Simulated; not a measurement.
What relativity does to FePt3 (Isoferroplatinum)

```
Fe Pt
1.0
     3.91118    0.00000    0.00000
     0.00000    3.91118    0.00000
     0.00000    0.00000    3.91118
Fe Pt
1 3
Direct
  0.00000 0.00000 0.00000
  0.00000 0.50000 0.50000
  0.50000 0.00000 0.50000
  0.50000 0.50000 0.00000
```

The cell comes from a relaxation on PAW files under the same functional, begun from a database entry that needn't be the ground state.

All-electron LAPW under PBE, with a Γ-centred 9×9×9 k mesh, Fermi–Dirac smearing of 0.05 eV, spin-polarised from start moments Fe1 3 μB. The basis error target is 0.5 meV/atom. The same cell is solved at each level of relativity (Schrödinger's equation, the scalar-relativistic one), and each level may then relax the cell.

The elements are taken as Fe bcc, Pt fcc, each relaxed on PAW files under the same functional and computed by the same method as the compound; zero-point and thermal terms are left out. Formation energies keep the scalar-relativistic cells of compound and elements, so at the other levels neither side is at rest.

The magnetic state is the one reached from the start moments; other orders weren't searched.

Spin–orbit coupling wasn't run.

| level | P at the cell (GPa) | gap (eV) | ΔE(formation) at the fixed cells (eV/atom) | relaxed V (Å³/atom) |
| --- | --- | --- | --- | --- |
| scalar-relativistic | -0.08 | 0.00 | -0.194 | 14.95 |
| non-relativistic | 27.3 | 0.00 | -0.054 | ? |

Problem. What belongs in the row "non-relativistic", column "relaxed V (Å³/atom)"?

Solution. 17.11.

Problem. Does scalar relativity shrink or swell this crystal?

Solution. It shrinks it by 12.6 % in volume against the non-relativistic cell.

Problem. How do the Löwdin populations move when relativity is switched off?

Solution. Pt 6s 1.03 → 0.85, Pt 5d 8.98 → 9.25 electrons an atom. The projections hold only the shells that the free atoms fill, so charge of other character is partly counted to these shells and partly left out.

Timing: 4 timed runs behind this (inputs of 4 atoms) took 2.9 to 9.6 min of wall time each, on 2 threads of Arm Neoverse V1. Launch command: `dft run input.yaml --threads 2 --pin off --max-ram 6144MiB --backend cpu --events-out ev --progress --plain --runs-dir out`. The hosts were shared with other jobs. The program was a development build.
